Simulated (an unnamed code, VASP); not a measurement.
# One calculation of AlCo2, two programs

```
Co Al
1.0
     0.00000    3.26416    3.26416
     3.26416    0.00000    3.26416
     3.26416    3.26416    0.00000
Co Al
4 2
Direct
  0.62500 0.62500 0.62500
  0.12500 0.62500 0.62500
  0.62500 0.62500 0.12500
  0.62500 0.12500 0.62500
  0.00000 0.00000 0.00000
  0.25000 0.25000 0.25000
```

The cell was built by a generator and needn't be a form met in nature.

Alike in both runs: task single point; functional PBE; k mesh 5 × 5 × 5; occupations fermi-dirac, width 0.05 eV; no spin polarisation.

|  | VASP | unnamed code |
| --- | --- | --- |
| version | VASP 6.6.1 | unnamed code |
| potentials or method | VASP PAW PBE potentials, release 64 (Co, Al) | PAW plane waves |
| plane-wave cutoff (eV) | 520 | 420 |
| valence electrons in the cell | 42 | 74 |

|  | VASP | unnamed code | unnamed code less VASP |
| --- | --- | --- | --- |
| gap on the k mesh at the Fermi level (eV) | none | none | - |
| pressure (GPa) | 3.3 | 3.9 | +0.64 |

A gap of «none» marks a metal or a gap that the smearing closes. The two sets of potentials don't hold the same shells in valence.

Spin polarisation is off, so any magnetic state and its effect on volume and gap are missing.

How long it took:

|  | VASP | unnamed code |
| --- | --- | --- |
| wall time | not given | 1.3 s |
| run on | 1 core | 1 thread |
| processor | AMD EPYC 7R43 (Zen 3) | Intel Xeon 6975P-C (Granite Rapids) |
| launch command | `mpirun -np 1 vasp_std > vasp.out` | `dft run input.yaml --threads 1 --pin off --max-ram 2560MiB --backend cpu --events-out ev --progress --plain --runs-dir out` |

Each run was timed once on a host shared with other jobs, which can slow it. A time includes anything else that the run computed. The unnamed code was a development build.
